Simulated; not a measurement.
This Hf2S structure is the end of a relaxation. The cell was found from a structure generator's guess, not taken from experiment.

These are results of an electronic-structure code, DFT PBE, scalar-relativistic, plane waves, PAW, not measurements. Cutoff 420 eV, Γ-centred mesh, Gaussian smearing, no spin polarisation.

```cif
data_structure
_symmetry_space_group_name_H-M 'P 1'
_symmetry_Int_Tables_number 1
_cell_length_a 5.6322
_cell_length_b 5.6322
_cell_length_c 5.6322
_cell_angle_alpha 124.701
_cell_angle_beta 124.701
_cell_angle_gamma 82.035
_cell_volume 116.12
loop_
_atom_site_label
_atom_site_type_symbol
_atom_site_fract_x
_atom_site_fract_y
_atom_site_fract_z
_atom_site_occupancy
Hf1 Hf 0.45003 0.95003 0.50000 1
Hf2 Hf 0.70003 0.70003 0.00000 1
Hf3 Hf 0.04997 0.54997 0.50000 1
Hf4 Hf 0.29997 0.29997 0.00000 1
S1 S 0.00000 0.00000 0.00000 1
S2 S 0.75000 0.25000 0.50000 1
```

Energies over the elements count from the elements' standard structures at the same level, with no fitted energy shifts.

(1) Find its symmetry and describe it.

(2) What is its formation energy per atom?

(3) Is it a metal?

(4) From what recipe could a structure generator have reached it?

Results:

(1) I4_1/amd (No. 141). Conventional cell: a = 5.227 Å, c = 8.499 Å. Around Hf lie 3 S at 2.55–2.65 Å, 2 Hf at 2.91 Å, 5 Hf at 3.37–3.40 Å and 6 Hf at 3.79–3.96 Å; S has 6 Hf at 2.55–2.65 Å.

(2) −0.89 eV/atom.

(3) Yes, bands cross the Fermi level on the 8×8×8 mesh.

(4) One such recipe: species swapped into a database cell of BaGe2 (I4_1/amd, No. 141). Other recipes can lead to the same cell.

The last run used an 8×8×8 mesh for its 6-atom cell and Gaussian smearing of 0.10 eV. These runs have no spin–orbit coupling, which can matter for Hf. The reference form of S is held partly by dispersion forces, which this level lacks. A structure relaxed within its symmetry needn't be a true minimum. Another cell of the same search, in P6_3/mmc, lies 140 meV/atom lower, so this cell isn't the stable form at this level.

Cost: 4 of the runs behind this (inputs of 6 atoms; 1 unconverged or failed) lasted 89 s to 4.3 min of wall time each, on one thread of Arm Neoverse V1. Launch command: `dft run input.yaml --threads 1 --pin off --max-ram 2560MiB --backend cpu --events-out ev --progress --plain --runs-dir out`. The hosts were shared, so the times are rough. The program was a development build.
